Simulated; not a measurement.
# TePd: levels along high-symmetry lines

```xyz
4
Lattice="4.3574 0.0000 0.0000 -2.1787 3.7736 0.0000 0.0000 0.0000 6.7647" Properties=species:S:1:pos:R:3 pbc="T T T"
Pd    0.0000    2.5158   -0.0347
Pd    2.1787    1.2579    3.3476
Te    0.0000    2.5158    2.5782
Te    2.1787    1.2579    5.9605
```

Atom numbers follow the list: Pd1, Pd2, Te3, Te4.

The structure comes from a relaxation in the same program, started in the wurtzite type, and has space group P6_3mc. Whether it is a known phase or the ground state wasn't checked.

Spin polarisation is left out, and whether a magnetic state lies lower isn't shown here.

No spin–orbit coupling, which matters for the heavy atoms here.

Computed with DFT, PBE, all-electron LAPW, scalar-relativistic.

Settings: a Γ-centred 9×9×5 k mesh, Fermi–Dirac smearing of 0.08 eV, basis error target 1 meV/atom, no spin polarisation.

Points in fractions of the reciprocal vectors of this cell: Γ (0, 0, 0), M (0.5, 0, 0), K (0.333, 0.333, 0), A (0, 0, 0.5), L (0.5, 0, 0.5), H (0.333, 0.333, 0.5). The path joins them by straight lines in the order Γ–M–K–Γ–A–L–H–A–L; legs that retrace an earlier one aren't tabulated. Energies are in eV from the Fermi level.

Question: Metal or insulator at this level of theory?

Answer: No gap opens: metallic or semimetallic.

Question: Tabulate bands 49 to 55, counted from the lowest band of the run, along the path.

Answer: 
```json
{"k (1/Å)": "0.00", "point": "Γ", "band 49": "-2.29", "band 50": "0.62", "band 51": "0.62", "band 52": "1.75", "band 53": "2.02", "band 54": "2.02", "band 55": "2.81"}
{"k (1/Å)": "0.12", "point": "", "band 49": "-2.28", "band 50": "0.34", "band 51": "0.51", "band 52": "1.61", "band 53": "1.70", "band 54": "1.95", "band 55": "3.20"}
{"k (1/Å)": "0.24", "point": "", "band 49": "-2.23", "band 50": "-0.27", "band 51": "0.21", "band 52": "0.97", "band 53": "1.51", "band 54": "1.75", "band 55": "3.77"}
{"k (1/Å)": "0.36", "point": "", "band 49": "-2.14", "band 50": "-0.92", "band 51": "-0.17", "band 52": "0.29", "band 53": "1.22", "band 54": "1.45", "band 55": "4.08"}
{"k (1/Å)": "0.48", "point": "", "band 49": "-2.02", "band 50": "-1.50", "band 51": "-0.58", "band 52": "-0.40", "band 53": "0.86", "band 54": "1.12", "band 55": "4.04"}
{"k (1/Å)": "0.59", "point": "", "band 49": "-2.05", "band 50": "-1.75", "band 51": "-1.06", "band 52": "-0.94", "band 53": "0.50", "band 54": "0.83", "band 55": "3.96"}
{"k (1/Å)": "0.71", "point": "", "band 49": "-2.25", "band 50": "-1.72", "band 51": "-1.57", "band 52": "-1.20", "band 53": "0.22", "band 54": "0.62", "band 55": "3.91"}
{"k (1/Å)": "0.83", "point": "M", "band 49": "-2.20", "band 50": "-2.05", "band 51": "-1.56", "band 52": "-1.30", "band 53": "0.11", "band 54": "0.55", "band 55": "3.90"}
{"k (1/Å)": "0.90", "point": "", "band 49": "-2.17", "band 50": "-2.07", "band 51": "-1.58", "band 52": "-1.30", "band 53": "0.08", "band 54": "0.49", "band 55": "4.00"}
{"k (1/Å)": "0.97", "point": "", "band 49": "-2.14", "band 50": "-2.11", "band 51": "-1.63", "band 52": "-1.28", "band 53": "0.00", "band 54": "0.35", "band 55": "4.28"}
{"k (1/Å)": "1.04", "point": "", "band 49": "-2.24", "band 50": "-2.01", "band 51": "-1.69", "band 52": "-1.22", "band 53": "-0.14", "band 54": "0.16", "band 55": "4.70"}
{"k (1/Å)": "1.11", "point": "", "band 49": "-2.29", "band 50": "-1.91", "band 51": "-1.74", "band 52": "-1.13", "band 53": "-0.32", "band 54": "-0.03", "band 55": "4.77"}
{"k (1/Å)": "1.18", "point": "", "band 49": "-2.30", "band 50": "-1.81", "band 51": "-1.77", "band 52": "-1.00", "band 53": "-0.50", "band 54": "-0.23", "band 55": "4.66"}
{"k (1/Å)": "1.24", "point": "", "band 49": "-2.29", "band 50": "-1.78", "band 51": "-1.75", "band 52": "-0.84", "band 53": "-0.62", "band 54": "-0.44", "band 55": "4.59"}
{"k (1/Å)": "1.31", "point": "K", "band 49": "-2.29", "band 50": "-1.75", "band 51": "-1.75", "band 52": "-0.66", "band 53": "-0.66", "band 54": "-0.65", "band 55": "4.56"}
{"k (1/Å)": "1.45", "point": "", "band 49": "-2.28", "band 50": "-1.94", "band 51": "-1.58", "band 52": "-1.09", "band 53": "-0.41", "band 54": "-0.25", "band 55": "4.67"}
{"k (1/Å)": "1.59", "point": "", "band 49": "-2.05", "band 50": "-1.91", "band 51": "-1.45", "band 52": "-1.23", "band 53": "0.04", "band 54": "0.21", "band 55": "4.97"}
{"k (1/Å)": "1.73", "point": "", "band 49": "-1.96", "band 50": "-1.56", "band 51": "-1.25", "band 52": "-0.69", "band 53": "0.58", "band 54": "0.67", "band 55": "5.23"}
{"k (1/Å)": "1.86", "point": "", "band 49": "-2.08", "band 50": "-1.10", "band 51": "-0.59", "band 52": "0.03", "band 53": "1.10", "band 54": "1.12", "band 55": "4.67"}
{"k (1/Å)": "2.00", "point": "", "band 49": "-2.20", "band 50": "-0.43", "band 51": "0.02", "band 52": "0.80", "band 53": "1.44", "band 54": "1.60", "band 55": "3.98"}
{"k (1/Å)": "2.14", "point": "", "band 49": "-2.27", "band 50": "0.26", "band 51": "0.46", "band 52": "1.53", "band 53": "1.67", "band 54": "1.92", "band 55": "3.29"}
{"k (1/Å)": "2.27", "point": "Γ", "band 49": "-2.29", "band 50": "0.62", "band 51": "0.62", "band 52": "1.75", "band 53": "2.02", "band 54": "2.02", "band 55": "2.81"}
{"k (1/Å)": "2.34", "point": "", "band 49": "-2.24", "band 50": "0.63", "band 51": "0.63", "band 52": "1.63", "band 53": "2.00", "band 54": "2.00", "band 55": "2.93"}
{"k (1/Å)": "2.41", "point": "", "band 49": "-2.08", "band 50": "0.68", "band 51": "0.68", "band 52": "1.36", "band 53": "1.94", "band 54": "1.94", "band 55": "3.20"}
{"k (1/Å)": "2.47", "point": "", "band 49": "-1.85", "band 50": "0.75", "band 51": "0.75", "band 52": "1.04", "band 53": "1.84", "band 54": "1.84", "band 55": "3.29"}
{"k (1/Å)": "2.54", "point": "", "band 49": "-1.55", "band 50": "0.69", "band 51": "0.85", "band 52": "0.85", "band 53": "1.71", "band 54": "1.71", "band 55": "3.35"}
{"k (1/Å)": "2.61", "point": "", "band 49": "-1.20", "band 50": "0.33", "band 51": "0.96", "band 52": "0.96", "band 53": "1.57", "band 54": "1.57", "band 55": "3.44"}
{"k (1/Å)": "2.67", "point": "", "band 49": "-0.83", "band 50": "-0.05", "band 51": "1.10", "band 52": "1.10", "band 53": "1.41", "band 54": "1.41", "band 55": "3.54"}
{"k (1/Å)": "2.74", "point": "A", "band 49": "-0.44", "band 50": "-0.44", "band 51": "1.25", "band 52": "1.25", "band 53": "1.25", "band 54": "1.25", "band 55": "3.66"}
{"k (1/Å)": "2.86", "point": "", "band 49": "-0.44", "band 50": "-0.44", "band 51": "0.99", "band 52": "0.99", "band 53": "1.16", "band 54": "1.16", "band 55": "3.92"}
{"k (1/Å)": "2.98", "point": "", "band 49": "-0.48", "band 50": "-0.48", "band 51": "0.47", "band 52": "0.47", "band 53": "0.91", "band 54": "0.91", "band 55": "4.36"}
{"k (1/Å)": "3.10", "point": "", "band 49": "-0.72", "band 50": "-0.72", "band 51": "0.09", "band 52": "0.09", "band 53": "0.57", "band 54": "0.57", "band 55": "4.44"}
{"k (1/Å)": "3.21", "point": "", "band 49": "-1.22", "band 50": "-1.22", "band 51": "0.00", "band 52": "0.00", "band 53": "0.22", "band 54": "0.22", "band 55": "4.28"}
{"k (1/Å)": "3.33", "point": "", "band 49": "-1.72", "band 50": "-1.72", "band 51": "-0.08", "band 52": "-0.08", "band 53": "0.01", "band 54": "0.01", "band 55": "4.13"}
{"k (1/Å)": "3.45", "point": "", "band 49": "-2.11", "band 50": "-2.11", "band 51": "-0.30", "band 52": "-0.30", "band 53": "0.04", "band 54": "0.04", "band 55": "4.06"}
{"k (1/Å)": "3.57", "point": "L", "band 49": "-2.31", "band 50": "-2.31", "band 51": "-0.37", "band 52": "-0.37", "band 53": "0.05", "band 54": "0.05", "band 55": "4.04"}
{"k (1/Å)": "3.64", "point": "", "band 49": "-2.31", "band 50": "-2.31", "band 51": "-0.45", "band 52": "-0.45", "band 53": "0.07", "band 54": "0.07", "band 55": "4.12"}
{"k (1/Å)": "3.71", "point": "", "band 49": "-2.30", "band 50": "-2.30", "band 51": "-0.63", "band 52": "-0.63", "band 53": "0.10", "band 54": "0.10", "band 55": "4.34"}
{"k (1/Å)": "3.78", "point": "", "band 49": "-2.27", "band 50": "-2.27", "band 51": "-0.86", "band 52": "-0.86", "band 53": "0.13", "band 54": "0.13", "band 55": "4.63"}
{"k (1/Å)": "3.85", "point": "", "band 49": "-2.22", "band 50": "-2.22", "band 51": "-1.10", "band 52": "-1.10", "band 53": "0.16", "band 54": "0.16", "band 55": "4.87"}
{"k (1/Å)": "3.91", "point": "", "band 49": "-2.15", "band 50": "-2.15", "band 51": "-1.31", "band 52": "-1.31", "band 53": "0.18", "band 54": "0.18", "band 55": "5.03"}
{"k (1/Å)": "3.98", "point": "", "band 49": "-2.09", "band 50": "-2.09", "band 51": "-1.46", "band 52": "-1.46", "band 53": "0.19", "band 54": "0.19", "band 55": "5.10"}
{"k (1/Å)": "4.05", "point": "H", "band 49": "-2.07", "band 50": "-2.07", "band 51": "-1.51", "band 52": "-1.51", "band 53": "0.19", "band 54": "0.19", "band 55": "5.12"}
{"k (1/Å)": "4.19", "point": "", "band 49": "-2.07", "band 50": "-2.07", "band 51": "-1.33", "band 52": "-1.33", "band 53": "0.18", "band 54": "0.18", "band 55": "5.09"}
{"k (1/Å)": "4.33", "point": "", "band 49": "-1.86", "band 50": "-1.86", "band 51": "-0.93", "band 52": "-0.93", "band 53": "0.14", "band 54": "0.14", "band 55": "5.09"}
{"k (1/Å)": "4.46", "point": "", "band 49": "-1.41", "band 50": "-1.41", "band 51": "-0.42", "band 52": "-0.42", "band 53": "0.10", "band 54": "0.10", "band 55": "5.12"}
{"k (1/Å)": "4.60", "point": "", "band 49": "-0.88", "band 50": "-0.88", "band 51": "0.01", "band 52": "0.01", "band 53": "0.27", "band 54": "0.27", "band 55": "5.07"}
{"k (1/Å)": "4.74", "point": "", "band 49": "-0.52", "band 50": "-0.52", "band 51": "0.34", "band 52": "0.34", "band 53": "0.76", "band 54": "0.76", "band 55": "4.61"}
{"k (1/Å)": "4.88", "point": "", "band 49": "-0.44", "band 50": "-0.44", "band 51": "0.92", "band 52": "0.92", "band 53": "1.12", "band 54": "1.12", "band 55": "4.00"}
{"k (1/Å)": "5.01", "point": "A", "band 49": "-0.44", "band 50": "-0.44", "band 51": "1.25", "band 52": "1.25", "band 53": "1.25", "band 54": "1.25", "band 55": "3.66"}
```

Cost: the run behind this (4 atoms in its input) needed 4.1 min on one thread (processor not recorded). The command was `dft run input.yaml --threads 1 --pin off --max-ram 3072MiB --backend cpu --events-out ev --progress --plain --runs-dir out`. The program was a development build.
